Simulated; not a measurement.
The cell was built from the rocksalt type and relaxed in the same program, and has space group Fm-3m; it needn't be a known or the stable phase.

TiO: DFT, PBE, PAW with the program's default frozen-core files, scalar-relativistic.

```yaml
crystal:
  lattice:
    - [0.0, 2.1405642408, 2.1405642408]
    - [2.1405642408, 0.0, 2.1405642408]
    - [2.1405642408, 2.1405642408, 0.0]
  atoms:
    - { symbol: Ti, position: [0.0, 0.0, 0.0] }
    - { symbol: O, position: [0.5, 0.5, 0.5] }
kpoints:
  mp_grid: { grid: [14, 14, 14] }
  band_path:
    path:
      - [0.0, 0.0, 0.0]
      - [0.5, 0.0, 0.5]
      - [0.625, 0.25, 0.625]
      - [0.375, 0.375, 0.75]
      - [0.0, 0.0, 0.0]
      - [0.5, 0.5, 0.5]
      - [0.5, 0.25, 0.75]
      - [0.5, 0.0, 0.5]
    npoints: 8
scf:
  occupations: { method: fermi_dirac, width: 0.05 }
hamiltonian:
  xc: pbe
  pseudopotentials: { kind: paw }
output:
  forces: true
  stress: true
  eigenvalues: true
  efg: { contact_densities: true }
  populations: true
  bader: true
  dos: { projected: true, de: 0.2, e_range: [-14, 8] }
```

Output:

```
Engine: dft
Pseudopotentials: kind: paw
Pseudopotential: Ti, paw, valence charge 12, recommended cutoff 420 eV (normal)
Pseudopotential: O, paw, valence charge 6, recommended cutoff 420 eV (normal)
Functional definition: PBE
  parameter kappa = 0.804
  parameter beta = 0.06672455060314922
  exchange = pbe_x(kappa = kappa, mu = beta*pi^2/3)
  correlation = pbe_c(beta = beta)
Crystal: 2 atoms, lattice volume = 19.616 Å³
Basis set: ecut = 420 eV, 387 PW (Γ), exchange–correlation on 48×48×48 points (8 copies of the dense FFT grid, shifted against one another)
Bands: 13, of which v1, the nominal top of the filled ones, is band 9 counted from 1 (8 counted from 0)
Symmetry: 48 space group operations
Space group: Fm-3m (ITA 225), of the structure as read, at distance tolerance 2.7e-5 Å
k-points: 104 of 2744
Non-local potential: Ti, projectors of the file, l = 0: 3, l = 1: 2, l = 2: 3, l = 3: 1
Non-local potential: O, projectors of the file, l = 0: 2, l = 1: 2, l = 2: 1
PAW form: soft (Blöchl's): semilocal exchange-correlation on the pseudo side does not see the compensation charge
PAW one-centre angular grid: Ti, 590 points (default); XC on 64 Gauss nodes
PAW one-centre angular grid: O, 110 points (default); XC on 64 Gauss nodes
Initial density: superposition of atomic densities (neutral atoms: chi_scale 0, normalization atom), corrected by the library's trained network
Initial wavefunctions: pseudopotential atomic-orbital guess
Functional: x = pbe(κ = 0.804, μ = 0.2195149727645171), c = pbe(β = 0.06672455060314922)
SCF iter   1: F=—  HF=-3069.191058 eV  |F-HF|=—  |Δ(HF+E_count)|=         —  Δρ=4.25e-3  dr2=3.59e-3  ethr=1.77e-3  ⟨swp⟩=4.8  Hψ=14065  notcnv=0
automatic band count: the SCF goes on with 17 bands, as 13 were too few: the levels above may hold too much charge
preconditioner: auto → none  [metal: Δε(μ)=0.056 eV  Ē_g=15.625 eV  σ=0.050 eV  W_gap=0.27  n_scr=8 (ndim 8)  ℏωp=26.5 eV  f_vac=0.000  D(μ)=1.19/eV (n_scr^D=14)  sad-step TF]
SCF iter   2: F=—  HF=-3069.190511 eV  |F-HF|=—  |Δ(HF+E_count)|=   5.47e-4  Δρ=2.91e-3  dr2=1.88e-3  ethr=1.99e-5  ⟨swp⟩=1.0  Hψ=2601  notcnv=0  defer=30
SCF iter   3: F=—  HF=-3069.190191 eV  |F-HF|=—  |Δ(HF+E_count)|=   3.20e-4  Δρ=3.92e-4  dr2=2.61e-5  ethr=1.04e-5  ⟨swp⟩=1.3  Hψ=1669  notcnv=0  defer=30
SCF iter   4: F=—  HF=-3069.190214 eV  |F-HF|=—  |Δ(HF+E_count)|=   2.27e-5  Δρ=8.05e-5  dr2=9.69e-7  ethr=1.45e-7  ⟨swp⟩=2.2  Hψ=2197  notcnv=0  defer=30
iter 5 did not close the SCF: its close was put off for the readings that it lacked (scf_convergence_deferred on its scf_iter line)
SCF iter   5: F=-3069.190214 eV  HF=-3069.190214 eV  |F-HF|=2.83e-8  |Δ(HF+E_count)|=   1.97e-7  Δρ=1.58e-5  dr2=3.62e-8  ethr=5.38e-9  ⟨swp⟩=2.0  Hψ=1973  notcnv=0  defer=30
SCF iter   6: F=-3069.190214 eV  HF=-3069.190214 eV  |F-HF|=5.02e-10  |Δ(HF+E_count)|=   5.94e-9  Δρ=1.96e-6  dr2=5.18e-10  ethr=2.01e-10  ⟨swp⟩=4.4  Hψ=6118  notcnv=0
SCF 1 converged in 6 iterations: F = -3069.190214 eV  dr2 = 5.18e-10
  greatest PAW one-centre occupation: 0.999 electrons in one spin orbital (limit 2), on the Ti atom at site 0 (counted from 0), in its partial waves of l = 0
NSCF: frozen V_eff on 57 k-points
SCF converged after 6 iterations
Free energy (F): -3069.190214 eV
Harris-Foulkes:  -3069.190214 eV  (|F-HF|=5.02e-10)
Internal energy: -3069.180354 eV  (E = F + TS)
E sigma→0 (E₀):  -3069.185284 eV
Entropy (-TS):   -0.009859 eV (-4.930 meV/atom)
Fermi energy:    17.467786 eV
--- Per-component energies (eV) ---
  E_band       = -98.367470
  E_kinetic    = 452.159890
  E_local      = -913.449730  (includes V_loc(G=0)·N_el)
  E_nonlocal   = 57.555791
  E_hartree    = 365.709310
  E_xc         = -172.605606
  E_vxc        = -218.086709  (∫ρ·V_xc dr)
  E_paw        = -1206.735203  (= ΣΔE_a)
  E_vpaw       = -207.968698  (= ΣTr[D̂ρ^β])
  E_aug_tail   = 0.002519  (compensation charges beyond the density's cutoff)
  E_ewald      = -1651.817325
  E_smearing   = -0.009859  (= −TS)
  E_closure    = 0.000000  (closes the sum)
  Σ components = -3069.190214   (vs F -3069.190214, Δ=0.00e0)
--- Forces (eV/Å), atoms counted from 1 ---
  atom   1  Ti    -0.00000000     0.00000000    -0.00000000
  atom   2  O      0.00000000     0.00000000     0.00000000
  max |Σ_I F_I| component: 1.83e-29 eV/Å
--- Stress (GPa, compression-positive) ---
       -0.007006      -0.000000      -0.000000
       -0.000000      -0.007006      -0.000000
       -0.000000       0.000000      -0.007006
  P = ⅓ Tr σ = -0.0070 GPa (-0.070 kbar)
--- PAW observables at the nuclei: V_zz in 10²¹ V/m², potentials from the cell's mean, atoms counted from 1 ---
  atom   1  Ti V_zz =    +0.000000   η = 0.0000   by run symmetry: forbidden
            electrostatic potential = -2533.946495 V   contact ρ = 56777.397552 e/Å³
  atom   2  O  V_zz =    -0.000000   η = 0.0000   by run symmetry: forbidden
            electrostatic potential = -628.475441 V   contact ρ = 2155.770005 e/Å³
--- Band table (eV; the first three rows and the last of 104) ---
  k-point 0: bands = ["-40.5843", "-16.6352", "-16.6352", "-16.6352", "-4.8596", "11.8085", "11.8085", "11.8085", "16.4493", "16.4493", "16.4493", "17.7542", "17.7542", "18.2139", "29.6701", "36.3913", "36.3913"]
  k-point 1: bands = ["-40.5798", "-16.6706", "-16.6377", "-16.6377", "-4.7929", "11.5084", "11.6605", "11.6605", "16.4995", "16.5479", "16.5479", "17.9516", "17.9516", "18.5012", "29.7582", "36.1932", "36.2447"]
  k-point 2: bands = ["-40.5672", "-16.7685", "-16.6448", "-16.6448", "-4.6052", "10.7727", "11.2883", "11.2883", "16.6298", "16.8188", "16.8188", "18.4772", "18.4772", "19.2350", "29.8250", "35.7204", "35.7204"]
  k-point 103: bands = ["-40.4641", "-17.0223", "-16.9526", "-16.8681", "-3.8953", "9.6289", "9.7667", "9.9232", "16.5975", "17.7385", "19.1794", "19.4215", "20.3192", "26.8757", "27.8959", "28.0072", "31.8188"]
--- Löwdin populations: 2 sites ---
  site symbol       q [e]
     0     Ti     11.2400
     1      O      6.6839
  spilling = 0.004228 (of n_electrons = 18.000000)
--- Bader charges: 2 sites ---
  site symbol  charge [e]  shift [e]
     0     Ti      1.5153     0.0003
     1      O     -1.5153     0.0003
  estimated error of the sums over rays = 3.6e-4 e
```

populations.tsv:

```
# site	symbol	l	j	q
# orbitals = lowdin
# n_electrons = 18.000000
# spilling = 0.004228
0	Ti	0_3S	-	1.916035
0	Ti	0_4S	-	0.422954
0	Ti	1_3P	-	5.987164
0	Ti	2_3D	-	2.913808
1	O	0_2S	-	1.708764
1	O	1_2P	-	4.975170
```

bader_charges.tsv:

```
# site	symbol	x_ang	y_ang	z_ang	partial_charge_e	electrons	volume_ang3	relative_density_drop	shared_charge_e	partial_wave_shift_e
# quadrature_error_electrons = 3.6e-4
0	Ti	0.0000	0.0000	0.0000	1.51531	20.48469	9.11	-	1.51531	0.00029
1	O	2.1406	2.1406	2.1406	-1.51532	9.51532	10.50	-	-1.51532	0.00029
```

Run time: the run behind this (2 atoms in its input) took 20 s of wall time on one thread (processor not recorded). The program was a development build.
